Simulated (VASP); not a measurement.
Wanted: the native input for a VASP 6.6.1 run.

```
Task                   : single point
Functional             : PBE
Dispersion             : D3(BJ)
Potentials or basis    : VASP PAW PBE potentials, release 64 (Zr_sv, Se)
Cutoff                 : 520 eV
k mesh                 : 6 × 6 × 1
Occupations            : gaussian, width 0.1 eV
Spin                   : no spin polarisation
Dipole correction      : yes
Further INCAR settings : ALGO = Normal; EDIFF = 1e-06; NBANDS = 19
```

The structure of ZrSe2 lies in POSCAR:

```
ZrSe2
1.0
    3.9916680000      0.0000000000      0.0000000000
   -1.9958340000      3.4568858915      0.0000000000
    0.0000000000      0.0000000000     32.0000000000
Zr Se
1 2
Direct
    0.0000000000      0.0000000000      0.5000000000
    0.3333333333      0.6666666667      0.5528996463
    0.6666666667      0.3333333333      0.4471003537
```

The cell was built by a generator and needn't be a form met in nature.

One way to write it, as run:

INCAR

```
SYSTEM = ZrSe2
PREC = Accurate
ENCUT = 520
EDIFF = 1E-6
ISMEAR = 0
SIGMA = 0.1
LREAL = .FALSE.
LASPH = .TRUE.
NELM = 100
ALGO = Normal
ISIF = 2
LWAVE = .FALSE.
LCHARG = .TRUE.
LDIPOL = .TRUE.
IDIPOL = 3
DIPOL = 0.5 0.5 0.500
GGA = PE
IVDW = 12
LELF = .TRUE.
LVHAR = .TRUE.
LVACPOTAV = .TRUE.
NBANDS = 19
```

KPOINTS

```
Automatic mesh
0
G
  6 6 1
  0 0 0
```

Potentials or basis: VASP PAW PBE potentials, release 64 (Zr_sv, Se).

Run with:

```console
$ cat potpaw_PBE.64/Zr_sv/POTCAR potpaw_PBE.64/Se/POTCAR > POTCAR
$ mpirun -np 1 vasp_std > vasp.out
```

Results of the run:

| Item | Value |
| --- | --- |
| Largest force | 1.585 eV/Å |
| Band gap on the k mesh | 0.55 eV, indirect (least direct gap 1.10 eV) |
| Dispersion energy per atom | -0.234 eV |
| Ionisation potential of the upper face | 5.85 eV |

It took 3.9 min on 1 thread of Intel(R) Xeon(R) Platinum 8488C (Sapphire Rapids), with other jobs on the host, peak memory 0.51 GiB.
